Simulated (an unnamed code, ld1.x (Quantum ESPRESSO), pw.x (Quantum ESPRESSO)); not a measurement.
**pw.x on fcc Nb: one setting changed**

Potential: PAW, ld1.x (Quantum ESPRESSO) 7.5, PBEsol; core [Ar] 3d10, reference 4s2 4p6 4d4 5s0 5p1; waves: 4s (bound): rcut 1.50, rcutus 1.65 bohr; 5s (bound, empty): rcut 1.50, rcutus 1.65 bohr; 4p (bound): rcut 1.75, rcutus 1.85 bohr; 5p (bound): rcut 1.75, rcutus 1.85 bohr; 4d (bound): rcut 2.05, rcutus 2.55 bohr; 4d channel at 1.75 Ry: rcut 2.05, rcutus 2.55 bohr; local part: all-electron potential smoothed inside 2.50 bohr (lloc = -1); core correction: a·sin(br)/r model core, default radius (core density twice the valence density); augmentation: BESSEL, radius 1.65 bohr.

The reference run (k-mesh 14³, cutoffs 55/440 Ry, Fermi–Dirac 0.01 Ry, mixing_beta 0.4, conv_thr 1e-9, no spin) gives 1.41 GPa at 18.128 Å³/atom, where all-electron LAPW gives 0.22 GPa. This run, with its own iteration cap, changes occupations to fixed, a wrong or extreme entry chosen on purpose.

```
&control
  calculation='scf', prefix='x', pseudo_dir='./', outdir='./tmp', tstress=.true., disk_io='none'
/
&system
  ibrav=0, nat=1, ntyp=1, ecutwfc=55, ecutrho=440, nbnd=14,
  occupations='fixed'
/
&electrons
  conv_thr=1e-09, mixing_beta=0.4, electron_maxstep=70
/
ATOMIC_SPECIES
Nb 1.0 Nb.UPF
CELL_PARAMETERS angstrom
  0.00000000 2.08500275 2.08500275
  2.08500275 0.00000000 2.08500275
  2.08500275 2.08500275 0.00000000
ATOMIC_POSITIONS crystal
Nb 0.0000 0.0000 0.0000
K_POINTS automatic
14 14 14 0 0 0
```

```bash
pw.x < Nb.scf.in > Nb.scf.out
```

Task: How does the run end?

Result: It stops with "electrons: charge is wrong: smearing is needed".

```
Message from routine setup:
     the system is metallic, specify occupations
     Message from routine setup:
     using ibrav=0 with symmetry is DISCOURAGED, use correct ibrav instead
     lattice parameter (alat)  =       5.5721  a.u.
     unit-cell volume          =     122.3338 (a.u.)^3
     number of electrons       =        13.00
     number of Kohn-Sham states=           14
     kinetic-energy cutoff     =      55.0000  Ry
     charge density cutoff     =     440.0000  Ry
     scf convergence threshold =      1.0E-09
     Exchange-correlation= SLA  PW   PSX  PSC
     number of k points=   104
     iteration #  1     ecut=    55.00 Ry     beta= 0.40
     Error in routine electrons (1):
     charge is wrong: smearing is needed
```

The run took about 4.7 s on one core of a shared host (Neoverse-V1, 32 threads, 247 GiB, load 22).
